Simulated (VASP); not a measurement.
# PbS: relaxation of the cell

PbS, Fm-3m (no. 225), 2 atoms in the cell. PBEsol; PAW potentials Pb_d_GW, S_GW (PBE set).

What the run is for: choice of potentials; Relaxation passes: 2.

## Input

INCAR.step1:
```
GGA = PS
ISMEAR = 0
SIGMA = 0.03
LWAVE = F
LCHARG = F
NSW = 60
PREC = Accurate
LASPH = T
LREAL = F
ALGO = Normal
EDIFF = 1E-7
NELM = 120
GGA_COMPAT = F
IBRION = 2
ISIF = 3
EDIFFG = -0.005
NELMIN = 4
ENCUT = 500
EFERMI = MIDGAP
```

INCAR.step3, as INCAR.step1 but for:
```
- NSW = 60
- IBRION = 2
- ISIF = 3
- EDIFFG = -0.005
- NELMIN = 4
+ ISIF = 2
```

KPOINTS:
```
k-points
0
Gamma
  7 7 7
```

POSCAR.step1:
```
PbS
1.0
    0.0000000000      2.9657500000      2.9657500000
    2.9657500000      0.0000000000      2.9657500000
    2.9657500000      2.9657500000      0.0000000000
Pb S
1 1
Direct
    0.0000000000      0.0000000000      0.0000000000
    0.5000000000      0.5000000000      0.5000000000
```

Commands (each step's output is kept before the next begins):
```
cat potpaw_PBE.64/Pb_d_GW/POTCAR potpaw_PBE.64/S_GW/POTCAR > POTCAR
cp INCAR.step1 INCAR
cp POSCAR.step1 POSCAR
mpirun -np 1 vasp_std > vasp.out
cp CONTCAR POSCAR
mpirun -np 1 vasp_std > vasp.out
cp CONTCAR POSCAR
cp INCAR.step3 INCAR
mpirun -np 1 vasp_std > vasp.out
```

## Result

- Volume (A^3): 51.281
- Pressure left (GPa): 0.00
- Ionic steps: 4
- SCF steps in all: 58

Ionic steps, the passes one after another, each with its plane waves set up anew:

| Step | Energy (eV) | Volume (A^3/atom) | Pressure (GPa) | SCF steps |
|---|---|---|---|---|
| 1 | -9.45704 | 26.0858 | -1.00 | 13 |
| 2 | -9.45947 | 25.4779 | 0.39 | 10 |
| 3 | -9.45986 | 25.6404 | -0.00 | 9 |
| 4 | -9.45908 | 25.6404 | 0.00 | 13 |

The volume after each pass is 25.6404, 25.6404 A^3/atom.

VASP 6.6.1 took 42 s on 1 core (Intel Xeon 6975P-C (Granite Rapids)), a shared host.
